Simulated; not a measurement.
Theory: DFT PBE, scalar-relativistic, plane waves, PAW. The screen uses 420 eV, coarse Γ-centred meshes (up to 0.6 Å⁻¹ on the start cell), Gaussian smearing of 0.2 eV, tolerances of 0.08 eV/Å and 0.8 GPa and 16 steps at most, with the symmetry of each start kept. No spin polarisation. Energies are free energies per atom, good to about 0.1 eV/atom between metallic cells, end volumes are rough, and groups of ends are read at 0.1 Å.

Two unrelaxed guesses for YbB6:

Cell 1.

```
CELL_PARAMETERS angstrom
4.09532 0.00000 0.00000
-2.04766 3.54665 0.00000
0.00000 0.00000 5.94534
ATOMIC_POSITIONS crystal
Yb 0.00000 0.00000 0.00549
B 0.79275 0.20725 0.70025
B 0.79275 0.58550 0.70025
B 0.41450 0.20725 0.70025
B 0.20725 0.79275 0.70025
B 0.20725 0.41450 0.70025
B 0.58550 0.79275 0.70025
```

Cell 2.

```
CELL_PARAMETERS angstrom
4.29779 0.00000 0.00000
-2.14890 3.72200 0.00000
0.00000 0.00000 4.89294
ATOMIC_POSITIONS crystal
Yb 0.00000 0.00000 0.50000
B 0.83449 0.66898 0.00000
B 0.33102 0.16551 0.00000
B 0.83449 0.16551 0.00000
B 0.16551 0.33102 0.00000
B 0.66898 0.83449 0.00000
B 0.16551 0.83449 0.00000
```

Problem. Which is lower as given, and which after relaxing?

Solution. As given, cell 1 is lower by 2.20 eV/atom. Relaxed, both fall into the same structure. Cell 1 goes from P6mm at 12.3 Å³/atom to P6/mmm at 11.7 Å³/atom and gains 1.05 eV/atom. Cell 2 goes from P6/mmm at 11.2 Å³/atom to P6/mmm at 11.7 Å³/atom and gains 3.25 eV/atom. The closest pair in cell 1 goes from B–B at 1.47 Å to B–B at 1.70 Å. The closest pair in cell 2 goes from B–B at 1.23 Å to B–B at 1.70 Å. At the end, in cell 1: around Yb lie 12 B at 2.73 Å; around B lie 4 B at 1.70–1.75 Å, 2 B at 2.44 Å and 2 Yb at 2.73 Å. The lowest end among all the guesses of this search lies 0.65 eV/atom under the better of the two.

The 4f shell of Yb is treated without a Hubbard U.

Run times: of two of the runs behind this (PBE cell relaxation; inputs of 7 atoms), the shorter took 41 s of wall time and the longer 1.7 min, on one thread of Arm Neoverse N1. Launch command: `dft run input.yaml --threads 1 --pin off --max-ram 2560MiB --backend cpu --events-out ev --progress --plain --runs-dir out`. The hosts were shared, and the program was a development build.
